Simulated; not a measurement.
A relaxed cell of TaSe₂ is given with its symmetry left out. The cell was found from a structure generator's guess, not taken from experiment.

The calculation used an electronic-structure code, DFT PBE, scalar-relativistic, plane waves, PAW. Cutoff 420 eV, Γ-centred mesh, Gaussian smearing, no spin polarisation.

```xyz
3
Lattice="3.4717 0.0000 0.0000 -1.7359 3.0066 0.0000 0.0000 0.0000 7.7331" Properties=species:S:1:pos:R:3 pbc="T T T"
Ta    0.0000    0.0000    0.0000
Se    0.0000    2.0044    1.6759
Se    0.0000    2.0044    6.0572
```

Energies over the elements count from the elements' standard structures at the same level, with no fitted energy shifts.

**Question.** Find its symmetry and describe it.

**Answer.** P-6m2 (No. 187). Conventional cell: a = 3.472 Å, c = 7.733 Å. Around Ta lie 6 Se at 2.61 Å; Se is surrounded by 3 Ta at 2.61 Å.

**Question.** What is its formation energy per atom?

**Answer.** −0.82 eV/atom. A negative formation energy is needed for stability but isn't enough: competing phases decide.

**Question.** Is it a metal?

**Answer.** Yes, bands cross the Fermi level on the 18×18×6 mesh.

The last run used an 18×18×6 mesh (in the run's order of axes) for its 3-atom cell and Gaussian smearing of 0.10 eV. No dispersion correction is applied, so the spacing and binding between layers, chains or molecules are poorly described. These runs have no spin–orbit coupling, which can matter for Ta. An odd number of electrons in the primitive cell allows no gap without spin; a larger cell or a magnetic state could open one. The cell is a metal run without spin; a magnetic state may lie lower. The reference form of Se is held partly by dispersion forces, which this level lacks. A structure relaxed within its symmetry needn't be a true minimum.

Wall times with 3 atoms in the input, where recorded: PBE single point (3 runs), 3.5 to 13 s each; PBE cell relaxation, 70 s. They ran on one thread of Arm Neoverse V1. Launch command: `dft run input.yaml --threads 1 --pin off --max-ram 3072MiB --backend cpu --events-out ev --progress --plain --runs-dir out`. This isn't a like-for-like benchmark. The hosts were shared with other jobs. The program was a development build.
